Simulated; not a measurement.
# A strain series on CuF (zincblende): uniaxial along x, other directions held

CuF in the zincblende structure, relaxed with r2SCAN in a plane-wave code, then strained (uniaxial along x, other directions held; changes of length per length, axes as in the cell below) with the atoms relaxed again within the symmetry that is left. Space group F-43m (No. 216), cubic; conventional cell a = 4.780 Å, 13.65 Å³ an atom. Cu is surrounded by 4 F at 2.07 Å; F is surrounded by 4 Cu at 2.07 Å. No spin polarisation. The prototype was imposed, so other structures may be more stable.

```xyz
2
Lattice="0.0000 2.3899 2.3899 2.3899 0.0000 2.3899 2.3899 2.3899 0.0000" Properties=species:S:1:pos:R:3 pbc="T T T"
Cu    0.0000    0.0000    0.0000
F     1.1950    1.1950    1.1950
```

Gaps are the least over each mesh (HSE06 6×6×6 when unstrained) and the special points, which keep their unstrained names.

```csv
strain (%),"gap, HSE06 (eV)","edges, HSE06"
-3.75,0.288,Γ
0.0,0.387,Γ
+0.37,0.392,Γ
+2.56,0.421,Γ
```

Task: Estimate the row for a strain of -2.22 %.

Result:
```csv
strain (%),"gap, HSE06 (eV)","edges, HSE06"
-2.22,0.326,Γ
```

Between zero and the nearest strains the slope of the HSE06 gap against strain is +0.028 eV per percent for negative and +0.011 for positive strain.

The meshes of the hybrids are coarse, so their gaps aren't converged to the digits shown.

Timing: 5 timed runs behind this (HSE06 single point; inputs of 2 atoms) needed 12 s to 2.8 min of wall time each (median 56 s), on 2 to 4 threads (processor not recorded). Launch command of the longest: `dft run input.yaml --threads 2 --pin off --max-ram 2211MiB --backend cpu --events-out ev --progress --plain --runs-dir out`. The program was a development build.
